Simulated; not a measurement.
Crystal: TiAs.

```
Ti As
1.0
     0.00000    2.88157    2.88157
     2.88157    0.00000    2.88157
     2.88157    2.88157    0.00000
Ti As
1 1
Direct
  0.00000 0.00000 0.00000
  0.75000 0.75000 0.75000
```

The cell was built by a generator and needn't be a form met in nature.

- Program: an electronic-structure code
- Task: relaxation of cell and atoms
- Functional: r2SCAN
- Potentials or basis: built-in PAW
- Cutoff: 500 eV (not typed: the program's choice for these potentials)
- k mesh: 8 × 8 × 8
- Occupations: fermi-dirac, width 0.05 eV
- Spin: no spin polarisation
- Hubbard terms: Ti d U = 8 eV

At the start: volume 23.93 Å³/atom.

Q: Where does the relaxation end?

A: It ends after 5 steps and the volume is 25.63 Å³/atom (+7.1 %); space group F-43m (No. 216, to 0.05 Å).

Step by step:
```csv
step,energy change (eV),largest force (eV/Å),volume (Å³)
1,0.0000,0.0000,47.85
2,-0.0536,0.0000,51.70
3,-0.0545,0.0000,51.31
4,-0.0545,0.0000,51.26
5,-0.0555,0.0000,51.26
```

Final structure:
```yaml
crystal:
  lattice:
    - [0.00000, 2.94846, 2.94846]
    - [2.94846, 0.00000, 2.94846]
    - [2.94846, 2.94846, 0.00000]
  atoms:
    - { symbol: Ti, position: [0.00000, 0.00000, 0.00000] }
    - { symbol: As, position: [0.75000, 0.75000, 0.75000] }
```

Caveat: the plane-wave basis is chosen anew once the cell has moved, so the energies of steps on either side of that aren't comparable; U without spin polarisation on a metal has little footing; the PAW data sets come from PBE, with cores solved anew for the run's functional, which leaves a small shift of forces and pressure; the U is typed as a test and isn't derived for this compound.

Cost: the r2SCAN+U cell relaxation behind this (2 atoms in its input) took 20 s of wall time on 2 threads of Intel Xeon Platinum 8375C (Ice Lake), with a peak memory of 0.6 GiB. Command: `dft run input.yaml --threads 2 --pin off --max-ram 5632MiB --backend cpu --events-out ev --progress --plain --runs-dir out`. The host was shared, so the time is rough. The program was a development build.
